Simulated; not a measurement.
# LuSb (zincblende): equation of state and elastic constants

How stiff is LuSb (zincblende)? Energies and pressures are computed at volumes on both sides of the relaxed cell and fitted, then the elastic tensor. This structure was made by substitution into a known type, so it needn't be the compound's stable form.

Method: DFT PBE, scalar-relativistic, plane waves, PAW.

1 further run of the same task is left out (it didn't finish).

### 1 The system as given

Symmetry: F-43m, No. 216, cubic system. Conventional cell: a = 6.843 Å, b = 6.843 Å, c = 6.843 Å, α = 90.00°, β = 90.00°, γ = 90.00°. Lu (site symmetry -43m) is surrounded by 4 Sb at 2.96 Å. Around Sb (site symmetry -43m) lie 4 Lu at 2.96 Å.

As a file:

```cif
data_structure
_symmetry_space_group_name_H-M 'P 1'
_symmetry_Int_Tables_number 1
_cell_length_a 4.8387
_cell_length_b 4.8387
_cell_length_c 4.8387
_cell_angle_alpha 60.000
_cell_angle_beta 60.000
_cell_angle_gamma 60.000
_cell_volume 80.11
loop_
_atom_site_label
_atom_site_type_symbol
_atom_site_fract_x
_atom_site_fract_y
_atom_site_fract_z
_atom_site_occupancy
Lu1 Lu 0.00000 0.00000 0.00000 1
Sb1 Sb 0.25000 0.25000 0.25000 1
```

An earlier run at PBE left this cell at 40.054 Å³/atom and 0.00 GPa (10×10×10 mesh).

Volume factors to run: 0.980, 1.020, 0.960, 1.040, 1.070, 1.100, 0.945.

### 2 Volume × 0.980

input.yaml

```yaml
crystal:
  lattice:
    - [0.0, 3.3985244479, 3.3985244479]
    - [3.3985244479, 0.0, 3.3985244479]
    - [3.3985244479, 3.3985244479, 0.0]
  atoms:
    - { symbol: Lu, position: [0.0, 0.0, 0.0] }
    - { symbol: Sb, position: [0.25, 0.25, 0.25] }
basis:
  ecutwfc: 420
  ecutrho_ratio: 4
kpoints:
  mp_grid: { grid: [10, 10, 10] }
hamiltonian:
  xc: pbe
scf:
  occupations: { method: gaussian, width: 0.05 }
output:
  forces: true
  stress: true
  eigenvalues: true
```

Command:

```console
> dft run input.yaml --threads 2 --pin off --max-ram 2662MiB --backend cpu --events-out ev --progress --plain --runs-dir out
```

What it wrote, cut to the lines that bear on the results:

```text
Warning: RAYON_NUM_THREADS=2 ignored (pool sized by the plan → 2); use --threads N
[...]
Pseudopotentials: kind: paw
Pseudopotential: Lu, paw, valence charge 25, recommended cutoff 420 eV (normal), Lu.paw
Pseudopotential: Sb, paw, valence charge 15, recommended cutoff 420 eV (normal), Sb.paw
Functional definition: PBE
[...]
Crystal: 2 atoms, lattice volume = 78.506 Å³
Basis set: ecut = 420 eV, 1471 PW (Γ), exchange–correlation on 72×72×72 points (8 copies of the dense FFT grid, shifted against one another)
Bands: 24, of which v1, the nominal top of the filled ones, is band 20 counted from 1 (19 counted from 0)
Symmetry: 24 space group operations
Space group: F-43m (ITA 216), of the structure as read, at distance tolerance 4.3e-5 Å
[...]
SCF iter   6: F=-21217.925842 eV  HF=-21217.925842 eV  |F-HF|=5.10e-8  |Δ(HF+E_count)|=   1.66e-6  Δρ=9.49e-6  dr2=4.17e-8  ethr=2.50e-10  ⟨swp⟩=8.4  Hψ=8637  notcnv=0
[...]
SCF converged after 6 iterations
Free energy (F): -21217.925842 eV
[...]
E sigma→0 (E₀):  -21217.925842 eV
Fermi energy:    7.529301 eV
[...]
--- Forces (eV/Å), atoms counted from 1 ---
  atom   1  Lu     0.00000000    -0.00000000     0.00000000
  atom   2  Sb    -0.00000000     0.00000000     0.00000000
[...]
--- Stress (GPa, compression-positive) ---
        0.821265      -0.000000      -0.000000
        0.000000       0.821265       0.000000
       -0.000000       0.000000       0.821265
  P = ⅓ Tr σ = 0.8213 GPa (8.213 kbar)
--- Band table (eV; the first three rows and the last of 47) ---
[... band rows left out ...]
[...]
```

Wall time 4.5 s (2 threads of Arm Neoverse V2, shared host); peak memory 0.41 GiB.

In short: volume 39.253 Å³/atom, pressure 0.82 GPa, mesh gap 1.55 eV.

### 3 Scaling the volume by 1.020

Edit input.yaml of step 2 so:

```diff
@@ -2,5 +2,5 @@
   lattice:
-    - [0.0, 3.3985244479, 3.3985244479]
-    - [3.3985244479, 0.0, 3.3985244479]
-    - [3.3985244479, 3.3985244479, 0.0]
+    - [0.0, 3.4441476698, 3.4441476698]
+    - [3.4441476698, 0.0, 3.4441476698]
+    - [3.4441476698, 3.4441476698, 0.0]
   atoms:
```

Command:

```console
> dft run input.yaml --threads 2 --pin off --max-ram 2662MiB --backend cpu --events-out ev --progress --plain --runs-dir out
```

What it wrote, cut to the lines that bear on the results:

```text
Warning: RAYON_NUM_THREADS=2 ignored (pool sized by the plan → 2); use --threads N
[...]
[... 4 set-up lines as earlier in the session ...]
[...]
Crystal: 2 atoms, lattice volume = 81.710 Å³
[...]
E sigma→0 (E₀):  -21217.926119 eV
Fermi energy:    7.126123 eV
[...]
--- Forces (eV/Å), atoms counted from 1 ---
  atom   1  Lu     0.00000000    -0.00000000     0.00000000
  atom   2  Sb    -0.00000000     0.00000000     0.00000000
[...]
--- Stress (GPa, compression-positive) ---
       -0.740444       0.000000      -0.000000
        0.000000      -0.740444       0.000000
       -0.000000       0.000000      -0.740444
  P = ⅓ Tr σ = -0.7404 GPa (-7.404 kbar)
--- Band table (eV; the first three rows and the last of 47) ---
[... band rows left out ...]
[...]
```

Run time: 4.6 s. Hardware: 2 threads of Arm Neoverse V2, shared host; peak memory 0.42 GiB.

This gives: volume 40.855 Å³/atom, pressure -0.74 GPa, gap on the mesh 1.60 eV.

### 4 At 0.960 of the relaxed volume

Edit input.yaml of step 3 so:

```diff
@@ -2,5 +2,5 @@
   lattice:
-    - [0.0, 3.4441476698, 3.4441476698]
-    - [3.4441476698, 0.0, 3.4441476698]
-    - [3.4441476698, 3.4441476698, 0.0]
+    - [0.0, 3.3752461526, 3.3752461526]
+    - [3.3752461526, 0.0, 3.3752461526]
+    - [3.3752461526, 3.3752461526, 0.0]
   atoms:
```

Command:

```console
> dft run input.yaml --threads 2 --pin off --max-ram 2662MiB --backend cpu --events-out ev --progress --plain --runs-dir out
```

What it wrote, cut to the lines that bear on the results:

```text
Warning: RAYON_NUM_THREADS=2 ignored (pool sized by the plan → 2); use --threads N
[...]
[... 4 set-up lines as earlier in the session ...]
[...]
Crystal: 2 atoms, lattice volume = 76.904 Å³
[...]
E sigma→0 (E₀):  -21217.913175 eV
Fermi energy:    7.743623 eV
[...]
--- Forces (eV/Å), atoms counted from 1 ---
  atom   1  Lu     0.00000000    -0.00000000    -0.00000000
  atom   2  Sb    -0.00000000     0.00000000     0.00000000
[...]
--- Stress (GPa, compression-positive) ---
        1.725337      -0.000000      -0.000000
        0.000000       1.725337       0.000000
       -0.000000       0.000000       1.725337
  P = ⅓ Tr σ = 1.7253 GPa (17.253 kbar)
--- Band table (eV; the first three rows and the last of 47) ---
[... band rows left out ...]
[...]
```

Run time: 4.3 s. Hardware: 2 threads of Arm Neoverse V2, shared host; peak memory 0.41 GiB.

This gives: volume 38.452 Å³/atom, pressure 1.73 GPa, gap on the mesh 1.52 eV.

### 5 Volume × 1.040

Edit input.yaml of step 4 so:

```diff
@@ -2,5 +2,5 @@
   lattice:
-    - [0.0, 3.3752461526, 3.3752461526]
-    - [3.3752461526, 0.0, 3.3752461526]
-    - [3.3752461526, 3.3752461526, 0.0]
+    - [0.0, 3.4665128917, 3.4665128917]
+    - [3.4665128917, 0.0, 3.4665128917]
+    - [3.4665128917, 3.4665128917, 0.0]
   atoms:
@@ -21 +21,5 @@
   eigenvalues: true
+  write_density: true
+  write_potential: true
+  elf: true
+  volumetric_format: npy
```

Command:

```console
> dft run input.yaml --threads 2 --pin off --max-ram 2662MiB --backend cpu --events-out ev --progress --plain --runs-dir out
```

What it wrote:

```text
Warning: RAYON_NUM_THREADS=2 ignored (pool sized by the plan → 2); use --threads N
Engine: dft, aarch64-unknown-linux-gnu
[... 4 set-up lines as earlier in the session ...]
  parameter kappa = 0.804
  parameter beta = 0.06672455060314922
  exchange = pbe_x(kappa = kappa, mu = beta*pi^2/3)
  correlation = pbe_c(beta = beta)
Crystal: 2 atoms, lattice volume = 83.312 Å³
Basis set: ecut = 420 eV, 1639 PW (Γ), exchange–correlation on 72×72×72 points (8 copies of the dense FFT grid, shifted against one another)
Bands: 24, of which v1, the nominal top of the filled ones, is band 20 counted from 1 (19 counted from 0)
[... 1 set-up line as earlier in the session ...]
Space group: F-43m (ITA 216), of the structure as read, at distance tolerance 4.4e-5 Å
k-points: 47 of 1000 (time reversal used)
Non-local potential: Lu, projectors of the file, l = 0: 3, l = 1: 2, l = 2: 2, l = 3: 3
Non-local potential: Sb, projectors of the file, l = 0: 2, l = 1: 2, l = 2: 2, l = 3: 2
PAW form: soft (Blöchl's): semilocal exchange-correlation on the pseudo side does not see the compensation charge
PAW one-centre angular grid: Lu, 590 points (default); XC on 64 Gauss nodes
PAW one-centre angular grid: Sb, 590 points (default); XC on 64 Gauss nodes
Initial density: superposition of atomic densities (neutral atoms: chi_scale 0, normalization atom), corrected by the library's trained network
Initial wavefunctions: pseudopotential atomic-orbital guess
Functional: x = pbe(κ = 0.804, μ = 0.2195149727645171), c = pbe(β = 0.06672455060314922)
SCF iter   1: F=—  HF=-21217.916142 eV  |F-HF|=—  |Δ(HF+E_count)|=         —  Δρ=2.31e-3  dr2=7.13e-3  ethr=1.77e-3  ⟨swp⟩=5.7  Hψ=5721  notcnv=0
preconditioner: auto → none  [insulator: Δε(μ)=1.617 eV  Ē_g=16.794 eV  σ=0.050 eV  W_gap=1.00  n_scr=14 (ndim 8)  ℏωp=25.1 eV  f_vac=0.185  D(μ)=0.00/eV (n_scr^D=0)  ε∞_Penn≈3.2]
SCF iter   2: F=—  HF=-21217.915437 eV  |F-HF|=—  |Δ(HF+E_count)|=   7.05e-4  Δρ=1.27e-3  dr2=1.47e-3  ethr=1.78e-5  ⟨swp⟩=3.6  Hψ=3377  notcnv=0
SCF iter   3: F=—  HF=-21217.915201 eV  |F-HF|=—  |Δ(HF+E_count)|=   2.36e-4  Δρ=7.12e-4  dr2=3.98e-4  ethr=3.66e-6  ⟨swp⟩=2.8  Hψ=2323  notcnv=0
SCF iter   4: F=—  HF=-21217.915273 eV  |F-HF|=—  |Δ(HF+E_count)|=   7.26e-5  Δρ=3.11e-4  dr2=1.20e-4  ethr=9.95e-7  ⟨swp⟩=2.1  Hψ=2060  notcnv=0
SCF iter   5: F=—  HF=-21217.915303 eV  |F-HF|=—  |Δ(HF+E_count)|=   2.96e-5  Δρ=8.28e-5  dr2=6.87e-6  ethr=2.99e-7  ⟨swp⟩=2.2  Hψ=1592  notcnv=0
SCF iter   6: F=—  HF=-21217.915307 eV  |F-HF|=—  |Δ(HF+E_count)|=   3.77e-6  Δρ=1.72e-5  dr2=2.04e-7  ethr=1.72e-8  ⟨swp⟩=2.0  Hψ=2067  notcnv=0
SCF iter   7: F=-21217.915307 eV  HF=-21217.915307 eV  |F-HF|=1.95e-8  |Δ(HF+E_count)|=   2.11e-7  Δρ=4.29e-6  dr2=1.67e-8  ethr=2.50e-10  ⟨swp⟩=14.5  Hψ=13213  notcnv=0
SCF 1 converged in 7 iterations: F = -21217.915307 eV  dr2 = 1.67e-8
  Residual-converged pass: ⟨swp⟩=1.0  Hψ=1318  notcnv=0  max |occ|·‖R‖ = 7.0e-9 eV (tolerance 1.0e-8 eV)  dr2=1.67e-8  dr2_onsite=1.46e-8  max |Δocc| = 9.1e-127
SCF converged after 7 iterations
Free energy (F): -21217.915307 eV
Harris-Foulkes:  -21217.915307 eV  (|F-HF|=1.95e-8)
Internal energy: -21217.915307 eV  (E = F + TS)
E sigma→0 (E₀):  -21217.915307 eV
Fermi energy:    6.936186 eV
--- Per-component energies (eV) ---
  E_band       = -379.043420
  E_kinetic    = 621.775781
  E_local      = -10160.371778  (includes V_loc(G=0)·N_el)
  E_nonlocal   = 940.642766
  E_hartree    = 4357.673898
  E_xc         = -354.815317
  E_vxc        = -352.130041  (∫ρ·V_xc dr)
  E_paw        = -11951.121246  (= ΣΔE_a)
  E_vpaw       = -144.304115  (= ΣTr[D̂ρ^β])
  E_aug_tail   = 0.000034  (compensation charges beyond the density's cutoff)
  E_ewald      = -4671.699446
  E_smearing   = -0.000000  (= −TS)
  E_closure    = -0.000000  (closes the sum)
  Σ components = -21217.915307   (vs F -21217.915307, Δ=0.00e0)
--- Forces (eV/Å), atoms counted from 1 ---
  atom   1  Lu     0.00000000    -0.00000000    -0.00000000
  atom   2  Sb    -0.00000000     0.00000000    -0.00000000
  max |Σ_I F_I| component: 2.27e-16 eV/Å
--- Stress (GPa, compression-positive) ---
       -1.413129       0.000000      -0.000000
       -0.000000      -1.413129       0.000000
       -0.000000       0.000000      -1.413129
  P = ⅓ Tr σ = -1.4131 GPa (-14.131 kbar)
--- Band table (eV; the first three rows and the last of 47) ---
  k-point 0: bands = ["-49.8936", "-20.7115", "-20.7115", "-20.7115", "-20.5149", "-20.5149", "-20.3537", "-20.3537", "-20.3537", "-1.9042", "1.3920", "1.3920", "1.3920", "1.4058", "1.4058", "1.4058", "1.4236", "5.8052", "5.8052", "5.8052", "8.7012", "9.2641", "9.2641", "12.6393"]
  k-point 1: bands = ["-49.8936", "-20.7097", "-20.7097", "-20.7040", "-20.5150", "-20.5150", "-20.3627", "-20.3556", "-20.3556", "-1.8509", "1.3922", "1.3924", "1.3924", "1.4052", "1.4052", "1.4058", "1.4237", "5.5543", "5.8273", "5.8273", "9.0639", "9.2173", "9.2173", "11.9077"]
  k-point 2: bands = ["-49.8936", "-20.7051", "-20.7051", "-20.6821", "-20.5151", "-20.5151", "-20.3884", "-20.3607", "-20.3607", "-1.7053", "1.3927", "1.3933", "1.3933", "1.4038", "1.4038", "1.4058", "1.4233", "5.0541", "5.8810", "5.8810", "9.1496", "9.1496", "9.8122", "10.7952"]
  k-point 46: bands = ["-49.8935", "-20.6743", "-20.6664", "-20.5681", "-20.5297", "-20.5162", "-20.4963", "-20.4049", "-20.3961", "-1.0442", "1.3902", "1.3964", "1.3985", "1.4003", "1.4011", "1.4036", "1.4111", "4.4220", "5.2348", "6.0114", "7.9294", "9.1180", "9.5683", "10.1766"]
```

It took 6.8 s on 2 threads of Arm Neoverse V2, shared host; peak memory 0.43 GiB.

Read off: volume 41.656 Å³/atom, pressure -1.41 GPa, mesh gap 1.62 eV.

Axes a, b and c in the maps are those of this run's conventional cell (a, b, c = 6.933, 6.933, 6.933 Å).

Density in a lattice plane of the grid's cell (edges 6.93 and 6.93 Å, at 0.000 of the third edge), which holds Lu.

Ten even steps from '0' (0.01 e/Å³) to '9' (47.50 e/Å³):
```
430000000000000000000003
000000000000000000000000
000000000000000000000000
000000000000000000000000
000000000000000000000000
000000000000000000000000
000000000000000000000000
000000000000000000000000
000000000003430000000000
000000000016961000000000
000000000003430000000000
000000000000000000000000
000000000000000000000000
000000000000000000000000
000000000000000000000000
000000000000000000000000
000000000000000000000000
000000000000000000000000
430000000000000000000003
961000000000000000000016
```
Columns run along the first of these edges and rows up along the second, over one cell in 24 and 20 even steps from the bottom left corner. Atoms in the plane (fractional): Lu at (0.00, 0.00), Lu at (0.50, 0.50).

ELF in the same plane.

Ten even steps from ' ' (0.01) to '@' (0.87):
```
@@@@@@==    ......              ......    ==@@@@
%%%%++::  ::----::..          ..::----::  ::++%%
::::....::++**++==--..      ..--==++**++::....::
    ..::++######**==::..  ..::==**######++::..  
  ..::==**######**==::..  ..::==**######**==::..
  ..::==**######++::..      ..--++######**==::..
    ..--==++**++::....::::::....::++**++==--..  
      ..::----::  ::++%%%%%%++::  ::----::..    
        ......    ==@@@@@@@@@@==    ......      
                ..**@@@@@@@@@@**..              
        ......    ==@@@@@@@@@@==    ......      
      ..::----::  ::++%%%%%%++::  ::----::..    
    ..--==++**++::....::::::....::++**++==--..  
  ..::==**######++::..      ..::++######**==::..
  ..::==**######**==::..  ..::==**######**==::..
    ..--++######**==::..  ..::==**######++::..  
::::....::++**++==--..      ..--==++**++::....::
%%%%++::  ::----::..          ..::----::  ::++%%
@@@@@@==    ......              ......    ==@@@@
@@@@@@**..                              ..**@@@@
```
Columns run along the first of these edges and rows up along the second, over one cell in 24 and 20 even steps from the bottom left corner. Atoms in the plane (fractional): Lu at (0.00, 0.00), Lu at (0.50, 0.50).

Both are smooth fields of the valence electrons: close to the nuclei they are not physical.

Outside the cores ELF peaks at 0.73 on the Sb–Lu line, 1.4 Å from Sb.

ELF in the plane through atom 1 (Lu) and two of its nearest Sb neighbours, 7.2 Å on a side, that atom in the middle and its first bond to the right.

Ten even steps from '0' (0.00) to '9' (0.88):
```
5212775433346763100000000
9723864100134664100000000
9833863000024664100000000
9623864200135764100000000
5213775433457752000123344
0002677777786421013556677
0001467765321100146766567
0000123211357631168643334
0000000004899983267420002
0000000016999995267410001
0000000014899983267420002
1000000001367741168643334
4100000000001100157776677
6310000000000000135777642
7520000000000000012332124
7520000000000000000000279
6530000000000000000000499
7530000000000000000000379
7520001223332100000000025
```
Atoms in the plane (Å from the middle): Sb (3.0, 0.0), Sb (-1.0, 2.8), Lu (0.0, 0.0).

### 6 Volume × 1.070

input.yaml

```yaml
crystal:
  lattice:
    - [0.0, 3.4995292873, 3.4995292873]
    - [3.4995292873, 0.0, 3.4995292873]
    - [3.4995292873, 3.4995292873, 0.0]
  atoms:
    - { symbol: Lu, position: [0.0, 0.0, 0.0] }
    - { symbol: Sb, position: [0.25, 0.25, 0.25] }
basis:
  ecutwfc: 420
  ecutrho_ratio: 4
kpoints:
  mp_grid: { grid: [10, 10, 10] }
hamiltonian:
  xc: pbe
scf:
  occupations: { method: gaussian, width: 0.05 }
output:
  forces: true
  stress: true
  eigenvalues: true
```

Command:

```console
> dft run input.yaml --threads 2 --pin off --max-ram 2662MiB --backend cpu --events-out ev --progress --plain --runs-dir out
```

What it wrote:

```text
Warning: RAYON_NUM_THREADS=2 ignored (pool sized by the plan → 2); use --threads N
[... 9 set-up lines as earlier in the session ...]
Crystal: 2 atoms, lattice volume = 85.715 Å³
Basis set: ecut = 420 eV, 1687 PW (Γ), exchange–correlation on 72×72×72 points (8 copies of the dense FFT grid, shifted against one another)
Bands: 24, of which v1, the nominal top of the filled ones, is band 20 counted from 1 (19 counted from 0)
[... 2 set-up lines as earlier in the session ...]
k-points: 47 of 1000 (time reversal used)
[... 8 set-up lines as earlier in the session ...]
SCF iter   1: F=—  HF=-21217.888211 eV  |F-HF|=—  |Δ(HF+E_count)|=         —  Δρ=2.30e-3  dr2=7.22e-3  ethr=1.77e-3  ⟨swp⟩=5.6  Hψ=5688  notcnv=0
preconditioner: auto → none  [insulator: Δε(μ)=1.646 eV  Ē_g=16.780 eV  σ=0.050 eV  W_gap=1.00  n_scr=14 (ndim 8)  ℏωp=24.7 eV  f_vac=0.193  D(μ)=0.00/eV (n_scr^D=0)  ε∞_Penn≈3.2]
SCF iter   2: F=—  HF=-21217.887439 eV  |F-HF|=—  |Δ(HF+E_count)|=   7.72e-4  Δρ=1.29e-3  dr2=1.52e-3  ethr=1.80e-5  ⟨swp⟩=3.6  Hψ=3427  notcnv=0
SCF iter   3: F=—  HF=-21217.887132 eV  |F-HF|=—  |Δ(HF+E_count)|=   3.07e-4  Δρ=7.18e-4  dr2=3.97e-4  ethr=3.80e-6  ⟨swp⟩=2.9  Hψ=2344  notcnv=0
SCF iter   4: F=—  HF=-21217.887217 eV  |F-HF|=—  |Δ(HF+E_count)|=   8.47e-5  Δρ=3.14e-4  dr2=1.18e-4  ethr=9.93e-7  ⟨swp⟩=2.0  Hψ=2036  notcnv=0
SCF iter   5: F=—  HF=-21217.887248 eV  |F-HF|=—  |Δ(HF+E_count)|=   3.12e-5  Δρ=8.45e-5  dr2=6.67e-6  ethr=2.94e-7  ⟨swp⟩=2.3  Hψ=1674  notcnv=0
SCF iter   6: F=—  HF=-21217.887254 eV  |F-HF|=—  |Δ(HF+E_count)|=   5.62e-6  Δρ=1.74e-5  dr2=2.10e-7  ethr=1.67e-8  ⟨swp⟩=2.0  Hψ=2068  notcnv=0
SCF iter   7: F=-21217.887254 eV  HF=-21217.887254 eV  |F-HF|=8.81e-9  |Δ(HF+E_count)|=   2.21e-7  Δρ=3.99e-6  dr2=1.15e-8  ethr=2.50e-10  ⟨swp⟩=8.8  Hψ=7275  notcnv=0
SCF 1 converged in 7 iterations: F = -21217.887254 eV  dr2 = 1.15e-8
SCF converged after 7 iterations
Free energy (F): -21217.887254 eV
Harris-Foulkes:  -21217.887254 eV  (|F-HF|=8.81e-9)
Internal energy: -21217.887254 eV  (E = F + TS)
E sigma→0 (E₀):  -21217.887254 eV
Fermi energy:    6.664653 eV
--- Per-component energies (eV) ---
  E_band       = -392.040562
  E_kinetic    = 620.770517
  E_local      = -10234.634855  (includes V_loc(G=0)·N_el)
  E_nonlocal   = 940.587917
  E_hartree    = 4388.428620
  E_xc         = -354.411355
  E_vxc        = -351.584817  (∫ρ·V_xc dr)
  E_paw        = -11951.003951  (= ΣΔE_a)
  E_vpaw       = -144.031164  (= ΣTr[D̂ρ^β])
  E_aug_tail   = 0.000034  (compensation charges beyond the density's cutoff)
  E_ewald      = -4627.624182
  E_smearing   = -0.000000  (= −TS)
  E_closure    = -0.000000  (closes the sum)
  Σ components = -21217.887254   (vs F -21217.887254, Δ=0.00e0)
--- Forces (eV/Å), atoms counted from 1 ---
  atom   1  Lu     0.00000000    -0.00000000     0.00000000
  atom   2  Sb    -0.00000000     0.00000000     0.00000000
  max |Σ_I F_I| component: 1.99e-16 eV/Å
--- Stress (GPa, compression-positive) ---
       -2.304951       0.000000      -0.000000
       -0.000000      -2.304951       0.000000
       -0.000000       0.000000      -2.304951
  P = ⅓ Tr σ = -2.3050 GPa (-23.050 kbar)
--- Band table (eV; the first three rows and the last of 47) ---
  k-point 0: bands = ["-50.2651", "-21.0273", "-21.0273", "-21.0273", "-20.8041", "-20.8041", "-20.6895", "-20.6895", "-20.6895", "-2.1132", "1.0249", "1.0249", "1.0249", "1.0378", "1.0378", "1.0378", "1.0561", "5.5476", "5.5476", "5.5476", "8.2962", "8.9444", "8.9444", "12.2432"]
  k-point 1: bands = ["-50.2651", "-21.0258", "-21.0258", "-21.0208", "-20.8042", "-20.8042", "-20.6973", "-20.6911", "-20.6911", "-2.0627", "1.0251", "1.0253", "1.0253", "1.0372", "1.0372", "1.0378", "1.0562", "5.2965", "5.5684", "5.5684", "8.6550", "8.9003", "8.9003", "11.5002"]
  k-point 2: bands = ["-50.2650", "-21.0217", "-21.0217", "-21.0019", "-20.8043", "-20.8043", "-20.7195", "-20.6955", "-20.6955", "-1.9249", "1.0256", "1.0261", "1.0261", "1.0359", "1.0359", "1.0378", "1.0556", "4.8005", "5.6189", "5.6189", "8.8365", "8.8365", "9.3914", "10.4113"]
  k-point 46: bands = ["-50.2650", "-20.9957", "-20.9885", "-20.9182", "-20.8175", "-20.8054", "-20.7970", "-20.7334", "-20.7253", "-1.3026", "1.0246", "1.0291", "1.0307", "1.0326", "1.0336", "1.0361", "1.0425", "4.1662", "4.9897", "5.7314", "7.6609", "8.7895", "9.2307", "9.8271"]
```

Run time: 4.6 s. Hardware: 2 threads of Arm Neoverse V2, shared host; peak memory 0.43 GiB.

In short: volume 42.858 Å³/atom, pressure -2.30 GPa, mesh gap 1.65 eV.

[end of part 1 of 3]
